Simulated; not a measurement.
# CrTe2: the band gap up the ladder of functionals

The task here is to estimate one member of a computed series from the others.

The runs shown are made with an electronic-structure code. PAW datasets, plane waves. The calculation is spin-unpolarised, and the structure need not be a phase that has been made.

### Starting point

The cell was relaxed beforehand with r2SCAN.

The sheet's in-plane cell has a = 3.486 Å, b = 3.486 Å (γ = 120.0°), and its outermost atoms lie 3.37 Å apart along the normal. Around Cr lie 6 Te at 2.63 Å; around Te lie 3 Cr at 2.63 Å.

Coordinates:

```xyz
3
Lattice="3.4864 0.0000 0.0000 -1.7432 3.0193 0.0000 0.0000 0.0000 31.0454" Properties=species:S:1:pos:R:3 pbc="T T F"
Cr    0.0000    2.0129    9.0000
Te    1.7432    1.0064   10.6851
Te    1.7432    1.0064    7.3149
```
The sheet repeats along a and b alone.

Set-up of the first run:

The input, input.yaml:

```yaml
crystal:
  lattice:
    - [3.4864298362, 0.0, 0.0]
    - [-1.7432149181, 3.0193368067, 0.0]
    - [0.0, 0.0, 31.0453894408]
  atoms:
    - { symbol: Cr, position: [0.3333333333, 0.6666666667, 0.2898981189] }
    - { symbol: Te, position: [0.6666666667, 0.3333333333, 0.3441764876] }
    - { symbol: Te, position: [0.6666666667, 0.3333333333, 0.2356197502] }
  periodic: [true, true, false]
kpoints:
  mp_grid: { grid: [12, 12, 1] }
  band_path:
    path:
      - [0, 0, 0]
      - [0.5, 0, 0]
      - [0.3333333333333, 0.3333333333333, 0]
      - [0, 0, 0]
    npoints: 10
hamiltonian:
  xc: pbe
scf:
  occupations: { method: fermi_dirac, width: 0.02 }
  n_extra_bands: 4
output:
  forces: true
  stress: true
  eigenvalues: true
  write_density: true
  write_potential: true
  elf: true
  volumetric_format: npy
```

Launch:

```sh
dft run input.yaml --threads 2 --pin off --max-ram 20275MiB --backend cpu --events-out ev --progress --plain --runs-dir out
```

Among the steps run: Band structure with PBE; r2SCAN; Single point with HSE06; PBE+SOC; PBE0 at the same geometry; Single point with LDA; HSE06+SOC; Single point with r2SCANh; r2SCAN0.

One of the session's tables, all rows but one given; the rest of the session is left out.

```
    level  gap (eV)
      PBE      0.52
   r2SCAN      0.56
    HSE06      0.92
  PBE+SOC         ?
     PBE0      1.59
      LDA      0.51
HSE06+SOC      0.68
  r2SCANh      0.96
  r2SCAN0      1.59
```

Estimate the missing values for PBE+SOC.

The run gave: gap (eV): 0.45. In the column «gap (eV)» it is the lowest.

Meshes: PBE 12×12×1, r2SCAN 12×12×1, HSE06 6×6×1, PBE+SOC 12×12×1, PBE0 6×6×1, LDA 12×12×1, HSE06+SOC 6×6×1, r2SCANh 6×6×1, r2SCAN0 6×6×1

Against HSE06, PBE is short by 0.40 eV, at 56 % of it, and r2SCAN 60 %. PBE0 lies 0.66 eV above HSE06, which differs from it by screening the long-range exchange.

To keep in mind: Warnings in the runs' records: stress exchange threshold loose, stress scf threshold loose, xc potential rough in thin density.

Run times: 9 timed runs behind this (inputs of 3 atoms) took 6.6 s to 2.2 min of wall time each (median 41 s), on 2 threads of AMD EPYC 7R13 (Zen 3), plus one NVIDIA H100 GPU for 6 of the runs. Among them: LDA single point, 6.6 s on 2 threads; PBE band structure, 10 s on 2 threads; r2SCAN single point, 18 s on 2 threads; HSE06 single point, 47 s on one NVIDIA H100 GPU, with 2 threads; r2SCAN0 single point, 91 s on one NVIDIA H100 GPU, with 2 threads; r2SCANh single point, 95 s on one NVIDIA H100 GPU, with 2 threads. The times give a sense of scale, and aren't a controlled comparison. The hosts were shared, so the times are rough. The program was a development build.
